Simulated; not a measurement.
Trial structure of HfAl3N4, not yet relaxed:

```cif
data_structure
_symmetry_space_group_name_H-M 'P 1'
_symmetry_Int_Tables_number 1
_cell_length_a 5.8259
_cell_length_b 5.8259
_cell_length_c 5.8259
_cell_angle_alpha 131.810
_cell_angle_beta 131.810
_cell_angle_gamma 70.529
_cell_volume 107.64
loop_
_atom_site_label
_atom_site_type_symbol
_atom_site_fract_x
_atom_site_fract_y
_atom_site_fract_z
_atom_site_occupancy
Hf1 Hf 0.50000 0.50000 0.00000 1
Al1 Al 0.00000 0.00000 0.00000 1
Al2 Al 0.75000 0.25000 0.50000 1
Al3 Al 0.25000 0.75000 0.50000 1
N1 N 0.75000 0.75000 0.00000 1
N2 N 0.25000 0.25000 0.00000 1
N3 N 0.50000 0.00000 0.50000 1
N4 N 0.00000 0.50000 0.50000 1
```

All numbers below come from DFT PBE, scalar-relativistic, plane waves, PAW. Plane waves to 420 eV, a k mesh through Γ of 6×6×6 on the computed 8-atom cell and Gaussian smearing (0.10 eV); no spin polarisation.

Formation energies are uncorrected and refer to the elements' standard structures at the same level (N₂ as a molecule).

Q: What does a single point on this coarse mesh give?

A: The pressure is -34.2 GPa (the mean over three directions, positive in compression), the largest force is 0.30 eV/Å, and the energy is −0.44 eV/atom against the elements. The shortest distance is 2.38 Å.

Q: Is it a good guess?

A: A rough one: relaxing gains about 0.57 eV/atom (the start's value is from the coarse mesh, so the gain is rough) in 14 ionic steps and ends at −1.01 eV/atom on the finer mesh. The symmetry stays I4/mmm (No. 139). The volume per atom shrinks by 28.4 %, from 13.5 to 9.6 Å³. The shortest distance goes from 2.38 Å (Al–N and Hf–N) to 1.95 Å (Al–N). Conventional cell: a = 4.296 Å, c = 8.347 Å. Around Hf lie 6 N at 2.15–2.22 Å and 12 Al at 2.99–3.04 Å; Al on a site of symmetry 4/mmm is surrounded by 2 N at 1.95 Å, 4 N at 2.15 Å, 8 Al at 2.99 Å and 4 Hf at 3.04 Å; N on a site of symmetry 4mm has 1 Al at 1.95 Å, 4 Al at 2.15 Å and 1 Hf at 2.22 Å; 2 more sites not described.

The last run used a 12×12×12 mesh for its 8-atom cell and Gaussian smearing of 0.10 eV. Spin–orbit coupling, which can matter for Hf, is left out. The relaxation can't lower the symmetry of the start, and the grade says only how near the guess is to its own end. Symmetry constrained the relaxation, so the result can be a saddle point. Another cell of HfAl3N4 relaxed alike, in R-3m, lies 179 meV/atom lower, so this cell isn't the stable form at this level.

Wall time of the runs with 8 atoms in the input, where recorded: PBE single point, 8.1 s; PBE cell relaxation (3 runs), 65 s to 1.9 min each. They ran on one thread of Intel Xeon Platinum 8375C (Ice Lake). Launch command: `dft run input.yaml --threads 1 --pin off --max-ram 2560MiB --backend cpu --events-out ev --progress --plain --runs-dir out`. This isn't a like-for-like benchmark. The hosts were shared, and the program was a development build.
